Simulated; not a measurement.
Level of theory: DFT PBE, scalar-relativistic, plane waves, PAW. All cells share a 420 eV cutoff and Γ-centred k meshes spaced about 0.3 Å⁻¹ or finer (0.25 for metals, 2π included). Collinear spin where magnetic atoms keep a moment.

All energies are static (0 K, no zero-point motion).

Two forms of InMoSe₃ were relaxed alike.

A. (no moments)

```
CELL_PARAMETERS angstrom
3.55890 0.00000 0.00000
-1.77945 3.08210 0.00000
0.00000 0.00000 24.94255
ATOMIC_POSITIONS crystal
In 0.00000 0.00000 0.94402
In 0.00000 0.00000 0.05598
Mo 0.33333 0.66667 0.65755
Mo 0.33333 0.66667 0.34246
Se 0.33333 0.66667 0.88152
Se 0.33333 0.66667 0.11848
Se 0.00000 0.00000 0.72151
Se 0.00000 0.00000 0.59357
Se 0.00000 0.00000 0.27849
Se 0.00000 0.00000 0.40643
```

B. (ferromagnetic moments up to 0.6 μB)

```
CELL_PARAMETERS angstrom
4.78576 0.00000 0.00000
0.00000 4.78576 0.00000
0.00000 0.00000 6.22200
ATOMIC_POSITIONS crystal
In 0.00000 0.00000 0.19493
Mo 0.50000 0.50000 0.61904
Se 0.50000 0.50000 0.98554
Se 0.00000 0.50000 0.48420
Se 0.50000 0.00000 0.48420
```

Question: Which form is favoured at zero pressure, and by what margin per atom?

Answer: A is lower, by 287 meV/atom. A has space group P-6m2 (No. 187), 27.4 Å³/atom and a gap of 0.10 eV on its mesh; B has space group P4mm (No. 99), 28.5 Å³/atom and no gap. Counting Se atoms around In and Mo (those within 1.25 times the shortest such distance or 1.15 times the sum of covalent radii, 1.27 where that leaves under three; a plus sign parts nearer from farther groups), A has In 3, Mo 6 and B has In 4+4, Mo 1+4. Their magnetic states differ too. Both come from trial cells of a structure search.

Weakly bound directions are ill-defined at this level, which has no dispersion term (P-6m2, P4mm), and this can change margins and order among such cells. Kohn–Sham gaps at this level usually fall short of measured ones. The magnetic state reached may not be the lowest. Trial moments fell under 0.15 μB along the way in P-6m2; another start might hold them. Small gaps are read on the mesh alone, and bands can cross between its points. With atoms moved at random, A came back. B had no clear such test and can be a saddle point. Some types were kept out of the candidates beforehand, so the set may lack a known form.

Time and hardware: 3 of the runs behind this (PBE cell relaxation; inputs of 5 to 10 atoms) took 3.1 to 14 min of wall time each, on one thread of AMD EPYC 7R43 (Zen 3). Launch command: `dft run input.yaml --threads 1 --pin off --max-ram 2560MiB --backend cpu --events-out ev --progress --plain --runs-dir out`. The hosts were shared, so the times are rough. The program was a development build.
